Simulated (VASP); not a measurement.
Wanted: the native input for a VASP 6.6.1 run.

```yaml
Task: relaxation of cell and atoms
Functional: PBEsol
Dispersion: D4
Potentials_or_basis: VASP PAW PBE potentials, release 64 (Sr_sv, Zr_sv, O)
Cutoff: 550 eV
k_mesh: 8 × 8 × 8
Occupations: gaussian, width 0.02 eV
Spin: no spin polarisation
Further_INCAR_settings: ALGO = Normal; EDIFF = 1e-06; IBRION = 2; EDIFFG = -0.005; NSW = 60; ISIF = 3
```

The structure of SrZrO3 lies in POSCAR:

```
SrZrO3
1.0
    4.1400000000      0.0000000000      0.0000000000
    0.0000000000      4.1400000000      0.0000000000
    0.0000000000      0.0000000000      4.1400000000
Sr Zr O
1 1 3
Direct
    0.0000000000      0.0000000000      0.0000000000
    0.5000000000      0.5000000000      0.5000000000
    0.5000000000      0.5000000000      0.0000000000
    0.0000000000      0.5000000000      0.5000000000
    0.5000000000      0.0000000000      0.5000000000
```

The cell was built by a generator and needn't be a form met in nature.

These files were run (other wordings do the same):

INCAR

```
ALGO     = Normal         # electronic algorithm
EDIFF    = 1E-6           # SCF threshold, eV
EDIFFG   = -0.005         # ionic threshold
ENCUT    = 550            # plane-wave cutoff, eV
GGA      = PS             # functional
IBRION   = 2              # ionic algorithm
ISIF     = 3              # what is computed and relaxed
ISMEAR   = 0              # smearing method
IVDW     = 13             # dispersion correction
LASPH    = True           # aspherical terms in the spheres
LCHARG   = False          # write CHGCAR
LREAL    = False          # projectors in reciprocal space
LWAVE    = False          # write WAVECAR
NELM     = 120            # most SCF steps
NSW      = 60             # ionic steps
PREC     = Accurate       # precision mode
SIGMA    = 0.02           # smearing width, eV
```

KPOINTS

```
k-points
0
Gamma
  8 8 8
```

Potentials or basis: VASP PAW PBE potentials, release 64 (Sr_sv, Zr_sv, O).

Launch:

```console
$ cat potpaw_PBE.64/Sr_sv/POTCAR potpaw_PBE.64/Zr_sv/POTCAR potpaw_PBE.64/O/POTCAR > POTCAR
$ mpirun -np 1 vasp_std > vasp.out
```

Results of the run:

```yaml
Relaxed_volume: 14.02 Å³/atom
Relaxed_cell: a = 4.123 Å, b = 4.123 Å, c = 4.123 Å, α = 90.00°, β = 90.00°, γ = 90.00°
Space_group_after_relaxing_to_0.05_Å: Pm-3m (No. 221)
Energy_gained_by_relaxing: 1.1 meV/atom
Ionic_steps: 3
Pressure_after_relaxing: 0.0 GPa
Band_gap_on_the_k_mesh: 3.30 eV, indirect (least direct gap 3.57 eV)
Dispersion_energy_per_atom: -0.103 eV
```

Caveat: the PAW data sets were made with another functional, which shifts forces and pressure a little.

Wall time 2 min on 1 thread of Intel(R) Xeon(R) Platinum 8488C (Sapphire Rapids), with other jobs on the host, peak memory 0.23 GiB.
